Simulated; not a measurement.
# CrSi8Mo3: phonons across the zone

Level of theory: DFT PBE, scalar-relativistic, plane waves, PAW. Settings: 420 eV plane-wave cutoff, Γ-centred 10×10×4 mesh, Fermi-Dirac smearing of 0.15 eV. No spin polarisation. Phonons by linear response, acoustic sum rule imposed.

Relaxed structure:
```
Cr Si Mo
1.0
     2.25607   -3.90388    0.00000
     2.25607    3.90388    0.00000
     0.00000    0.00000    9.00884
Cr Si Mo
1 8 3
Cartesian
  0.0000 0.0000 4.5044
  2.2561 -1.2966 0.0000
  2.2561 2.6270 2.2962
  2.2561 -1.2898 4.5044
  2.2561 2.6270 6.7126
  2.2561 1.2966 0.0000
  2.2561 -2.6270 2.2962
  2.2561 1.2898 4.5044
  2.2561 -2.6270 6.7126
  0.0000 0.0000 0.0000
  2.2561 0.0000 2.2710
  2.2561 0.0000 6.7378
```

The structure comes from a generated guess, relaxed at this level; another structure or a mixture of phases may lie lower. In a metal, frequencies and elastic constants depend on the k mesh and the smearing, soft modes and shear constants most. The q mesh is coarse, so values between its points are rough.

Force constants from linear response on a 2×2×1 q mesh.

Q: Is the structure dynamically stable on this mesh?

A: Yes, on this mesh: no mode is imaginary.

Q: Give the frequencies (cm⁻¹; i marks imaginary ones) at the irreducible q points, in fractions of the reciprocal vectors.

A:
```json
{"q": "0.000 0.000 0.000", "star": "1", "frequencies": "0 0 0 142 155 170 180 197 218 227 240 242 247 251 255 266 282 285 291 291 294 303 305 310 322 330 349 352 363 366 379 383 388 420 433 442"}
{"q": "0.000 -0.500 0.000", "star": "2", "frequencies": "174 182 186 191 200 202 211 212 227 235 247 248 258 259 259 264 264 276 280 283 284 287 296 297 300 307 353 354 371 372 396 398 402 409 417 434"}
{"q": "-0.500 -0.500 0.000", "star": "1", "frequencies": "181 188 190 201 221 225 227 231 231 240 250 252 253 256 261 268 271 275 280 284 285 295 296 297 326 345 346 347 357 359 377 384 396 397 421 421"}
```

The PBE phonon run behind this took 52 min of wall time on 4 threads of Intel Xeon at 2.5 GHz (Skylake/Cascade Lake), with a peak memory of 4.4 GiB. Launch command: `dft run input.yaml --threads 4 --pin off --max-ram 8192MiB --backend cpu --events-out ev --progress --plain --runs-dir out`. The host was shared with other jobs. The program was a development build.
